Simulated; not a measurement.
# What strain does to ZrSe2 (CdI2 type)

ZrSe2 (CdI2 type), relaxed with r2SCAN+rVV10. The symmetry is P-3m1 (No. 164, trigonal); a = 3.788 Å, c = 6.180 Å in the conventional setting, 25.60 Å³ an atom. Around Zr lie 6 Se at 2.69 Å; around Se lie 3 Zr at 2.69 Å.

The axes x, y and z are those of this cell:
```xyz
3
Lattice="3.7881 0.0000 0.0000 -1.8941 3.2806 0.0000 0.0000 0.0000 6.1801" Properties=species:S:1:pos:R:3 pbc="T T T"
Zr    0.0000    0.0000    0.0000
Se    0.0000    2.1871    1.5686
Se    1.8941    1.0935    4.6115
```

Unstrained: PBE gives an indirect gap of 0.306 eV, from k = (-0.047, 0.021, 0) to L; the least direct gap is 1.052 eV at Γ. r2SCAN gives an indirect gap of 0.608 eV, from k = (-0.047, 0.021, 0) to L; the least direct gap is 1.348 eV at Γ. The HSE06 gap is indirect, 0.953 eV (k = (-0.047, 0.021, 0) to L), below the direct gap of 1.793 eV at Γ. Meshes: PBE 12×12×4, r2SCAN 12×12×4, HSE06 6×6×4. Strains are changes of length per length, and xy shears are angles. After each strain the atoms were relaxed again with r2SCAN+rVV10 within the symmetry that the strain leaves, so tilts or polar shifts that break it weren't tested; points keep the names that they have in the unstrained zone. (Simulation; spin polarisation is off.)

Changes of the least gap in eV (an overlap counts as a negative gap):
```csv
strain,volume change (%),space group,PBE,r2SCAN,HSE06
"epitaxial +3.0 % in the xy plane, free normal strain -1.50 %",+4.5,P-3m1,+0.083,+0.079,+0.104
"epitaxial +1.5 % in the xy plane, free normal strain -0.75 %",+2.2,P-3m1,+0.041,+0.039,+0.051
uniaxial -4.0 % along x,-4.0,C2/m,-0.458,-0.470,-0.524
"xy shear, engineering strain (angle) +5.0 %",-0.1,P-1,-0.188,-0.188,-0.214
uniaxial +1.5 % along z,+1.5,P-3m1,+0.049,+0.064,+0.054
```

Epitaxial +3.0 % in the xy plane, free normal strain -1.50 %. HSE06: the gap goes from 0.953 to 1.057 eV (+0.104 eV); the edges go from (-0.047, 0.021, 0) → L to Γ → L. Stress change with PBE, compression positive: xx -3.41, yy -3.41, zz -0.25 GPa.

Epitaxial +1.5 % in the xy plane, free normal strain -0.75 %. HSE06: the gap goes from 0.953 to 1.004 eV (+0.051 eV); the edges go from (-0.047, 0.021, 0) → L to Γ → L. Stress change with PBE, compression positive: xx -1.82, yy -1.82, zz -0.15 GPa.

Uniaxial -4.0 % along x, other directions held. PBE: gap 0.31 before, none (overlap 0.15) after (eV); it has closed. HSE06: the gap goes from 0.953 to 0.429 eV (-0.524 eV); the L points, equivalent before, split by 146 meV, and the conduction bottom lies at those like (0, 1/2, 1/2); the edges go from (-0.047, 0.021, 0) → L to Γ → L. Stress change with PBE, compression positive: xx +4.77, yy +1.04, zz +0.62, yz -0.20 GPa.

Xy shear, engineering strain (angle) +5.0 %. HSE06: the gap goes from 0.953 to 0.739 eV (-0.214 eV); the edges go from (-0.047, 0.021, 0) → L to Γ → L. Stress change with PBE, compression positive: xx +0.03, yy +0.18, zz +0.02, xy -2.09, xz +0.19, yz -0.04 GPa.

Uniaxial +1.5 % along z, other directions held. HSE06: the gap goes from 0.953 to 1.007 eV (+0.054 eV); the edges go from (-0.047, 0.021, 0) → L to Γ → L. Stress change with PBE, compression positive: xx -0.13, yy -0.13, zz -0.47 GPa.

Spin-orbit coupling is left out.

Overlapping bands make a metal at that level, for which these meshes are coarse; small forces, stresses and energy differences are uncertain. A small overlap in a semilocal functional can be an artefact that a hybrid or GW lifts.

Where an edge lies off the special points, it is a point of the mesh or the k point where a search put PBE's edge or least direct gap, reused for the other functionals, whose own edges may lie a little apart.

Coordinates of k points refer to the reciprocal vectors of the primitive cell of the runs.

The meshes of the hybrids are coarse, so their gaps aren't converged to the digits shown.

Wall time of the runs with 3 atoms in the input: PBE single point (6 runs), 1.9 to 6.8 s each; r2SCAN single point (6 runs), 4.6 to 16 s each; HSE06 single point (6 runs), 61 to 92 s each. They ran on 4 threads of Arm Neoverse V2. Launch command: `dft run input.yaml --threads 4 --pin off --max-ram 4608MiB --backend cpu --events-out ev --progress --plain --runs-dir out`. Each time covers all that its run computed. The hosts were shared, so the times are rough. The program was a development build.
